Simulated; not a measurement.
## Settings compared: CoCuSnS$_{4}$

input.yaml:

```yaml
crystal:
  lattice:
    - [0.064206, 5.279721, -0.074523]
    - [5.293422, 0.064206, -0.003161]
    - [2.681974, 2.746471, -5.302262]
  atoms:
    - { symbol: Sn, position: [0.53821, 0.489592, 0.000983] }
    - { symbol: Co, position: [0.002681, 0.015745, 0.011623], spin: 2.1 }
    - { symbol: S, position: [0.391055, 0.354059, 0.735099] }
    - { symbol: S, position: [0.599594, 0.108296, 0.246049] }
    - { symbol: S, position: [0.847738, 0.892396, 0.735069] }
    - { symbol: S, position: [0.093478, 0.587654, 0.321277] }
    - { symbol: Cu, position: [0.734973, 0.267483, 0.506401] }
kpoints:
  mp_grid: { grid: [4, 4, 4], shift: [0.0, 0.0, 0.0] }
magnetization:
  spin_polarized: true
scf:
  occupations: { method: fermi_dirac }
hamiltonian:
  pseudopotentials: { kind: paw }
  xc: pbe
total_charge: 1
basis:
  ecutwfc: 420
output:
  forces: true
  stress: true
  eigenvalues: true
  write_density: true
  write_potential: true
  elf: true
  volumetric_format: npy
```

Run with:

```bash
dft run input.yaml --threads 1 --pin off --max-ram 2560MiB --backend cpu --events-out ev --progress --plain --runs-dir out
```

Origin of the cell: a cell with a point defect, so it need not be a known compound.

The smearing width isn't typed, so it takes its default of 0.1 eV.

Output of this run (shortened):

```
SCF iter   1: F=—  HF=-21390.560898 eV  Δρ=9.53e-2  dr2=3.16e1  dr2_m=6.87e-1  M=1.652 μB ∫|m|=1.696 μB  defer=78
SCF iter   2: F=—  HF=-21390.947182 eV  Δρ=2.20e-2  dr2=3.90e0  dr2_m=1.13e-1  M=2.269 μB ∫|m|=2.358 μB  defer=145
SCF iter   3: F=—  HF=-21390.319895 eV  Δρ=1.61e-2  dr2=2.48e0  dr2_m=4.92e-2  M=2.273 μB ∫|m|=2.367 μB  defer=145
SCF iter   4: F=—  HF=-21390.014547 eV  Δρ=2.43e-2  dr2=1.98e0  dr2_m=3.62e-2  M=2.287 μB ∫|m|=2.568 μB  defer=139
SCF iter   5: F=—  HF=-21389.804941 eV  Δρ=1.99e-2  dr2=7.55e-1  dr2_m=6.49e-2  M=2.451 μB ∫|m|=2.645 μB  defer=131
[… 10 lines left out …]
SCF iter  16: F=—  HF=-21389.921082 eV  Δρ=1.07e-5  dr2=3.48e-7  dr2_m=5.45e-8  M=2.398 μB ∫|m|=2.679 μB  defer=132
SCF iter  17: F=—  HF=-21389.921082 eV  Δρ=4.82e-6  dr2=1.01e-7  dr2_m=4.12e-9  M=2.398 μB ∫|m|=2.679 μB  defer=132
SCF iter  18: F=—  HF=-21389.921082 eV  Δρ=3.50e-6  dr2=4.77e-8  dr2_m=1.57e-9  M=2.398 μB ∫|m|=2.679 μB  defer=132
SCF iter  19: F=—  HF=-21389.921082 eV  Δρ=3.30e-6  dr2=2.74e-8  dr2_m=1.12e-9  M=2.398 μB ∫|m|=2.679 μB  defer=132
SCF iter  20: F=-21389.921082 eV  HF=-21389.921082 eV  Δρ=7.30e-7  dr2=7.18e-9  dr2_m=7.42e-11  M=2.398 μB ∫|m|=2.679 μB
SCF 1 converged in 20 iterations: F = -21389.921082 eV  dr2 = 7.18e-9
SCF converged after 20 iterations
Magnetization: 2.3979 μB (37.6990 up, 35.3010 down)
Absolute magnetization: 2.6811 μB (∫|ρ↑−ρ↓|, with the PAW one-centre terms)
Spin contamination: 0.3614 ħ² per cell (⟨S²⟩ above its minimum at these occupations)
Per-site moments (μB) at R_I (Å): [(0.005937, 0.873604), (2.083336, 0.908600), (0.012774, 0.815518), (0.052823, 0.873604), (0.009934, 0.902717), (0.018108, 0.862832), (-0.065365, 0.815518)]
Free energy (F): -21389.921082 eV
Harris-Foulkes:  -21389.921082 eV  (|F-HF|=5.45e-9)
Internal energy: -21389.749450 eV  (E = F + TS)
E sigma→0 (E₀):  -21389.835266 eV
Entropy (-TS):   -0.171632 eV (-24.519 meV/atom)
Fermi energy:    6.692215 eV
--- Per-component energies (eV) ---
  E_band       = -1125.684298
  E_kinetic    = 1349.854041
  E_local      = -12299.352952  (includes V_loc(G=0)·N_el)
  E_nonlocal   = 926.334654
  E_hartree    = 5479.490265
  E_xc         = -1006.214735
  E_vxc        = -749.245459  (∫ρ·V_xc dr)
  E_paw        = -9715.122195  (= ΣΔE_a)
  E_vpaw       = -1312.256627  (= ΣTr[D̂ρ^β])
  E_aug_tail   = 0.000362  (compensation charges beyond the density's cutoff)
  E_ewald      = -6124.738889
  E_smearing   = -0.171632  (= −TS)
  E_deformation_potential = 13.216898  (in the stress; not in F)
[… 4 lines left out …]
  atom   3  S      1.377170    -2.642087    -2.294100
  atom   4  S     -3.439754     3.206168    -3.787360
  atom   5  S      2.120410     2.903206     1.318980
  atom   6  S      1.456833     0.468091     2.206957
  atom   7  Cu    -2.278454     0.392661     1.523835
  max |Σ_I F_I| component: 1.12e-5 eV/Å
--- Stress (GPa, compression-positive) ---
       11.350209      -3.713435       7.318749
       -3.713435       7.872013       2.673669
        7.318748       2.673666       9.503541
  P = ⅓ Tr σ = 9.5753 GPa (95.753 kbar)
```

The same input was run again with these changes:

1. `kpoints.mp_grid.grid` [4, 4, 4] → [5, 5, 5]
2. `hamiltonian.xc` pbe → revpbe
3. `hamiltonian.xc` pbe → lda; `scf.convergence.dr2_threshold` default → 1.0e-05
4. `scf.occupations.method` fermi_dirac → tetrahedron_uncorrected; `hamiltonian.xc` pbe → rpbe

| run | end | SCF iterations | P (GPa) | max force component (eV/Å) | moment (μB) | ΔE(σ→0) (meV/atom) |
| --- | --- | --- | --- | --- | --- | --- |
| base | converged | 20 | – | 4.517 | 2.40 | 0 |
| 1 | converged | 19 | – | 4.513 | 2.40 | 0.37 |
| 2 | converged | 20 | – | 4.558 | 2.38 | – |
| 3 | converged | 15 | – | 4.295 | 2.55 | – |
| 4 | converged | 23 | – | 4.579 | 2.33 | – |

Energies are compared only where functional, datasets, charge and starting cell are the same.

Not properties of the system: run 3 (too coarse or loose: `scf.convergence.dr2_threshold` = 1.0e-05).

Caveats of the base run: charged cell with a uniform background, whose pressure depends on convention; one start, so the magnetic state may not be the lowest; the k mesh is coarse if the cell is a metal.

Run 2: forces of this functional can be a tenth off on datasets made under PBE.
Run 3: the SCF threshold is loose for forces.
Run 4: forces of this functional can be a tenth off on datasets made under PBE.

The base run ran for 120 s on 1 thread of Arm Neoverse V1, with other jobs on the host, peak memory 0.62 GiB, from the program's own first density.
